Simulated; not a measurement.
## Equation of state of aluminium, omega (AlB2-type)

These are results of DFT, RPBE, plane waves (420 eV) with PAW, scalar-relativistic, not measurements. (PAW data from PBE, frozen cores regenerated.)

The cell is scaled uniformly from the relaxed one, with fractional coordinates and shape fixed. Energies are extrapolated to zero smearing, pressures are those at the given smearing. Magnetic state: spin not included.

```csv
V (Å³/atom),E − E₀ (meV/atom),P (GPa)
15.425,67.0,11.20
16.126,28.1,6.70
16.827,6.9,3.06
17.529,0.0,0.11
18.230,4.8,-2.27
18.931,19.1,-4.20
19.632,41.0,-5.76
```

(1) Fit a third-order Birch-Murnaghan equation.

## Answers

(1) V₀ = 17.57 Å³/atom, B₀ = 66 GPa, B₀′ = 4.2.

Timing: 7 timed runs behind this (RPBE equation of state) took 1 to 1.7 s of wall time each (median 1.3 s), on 2 threads of Intel Xeon Platinum 8375C (Ice Lake). Shared hosts; development build.
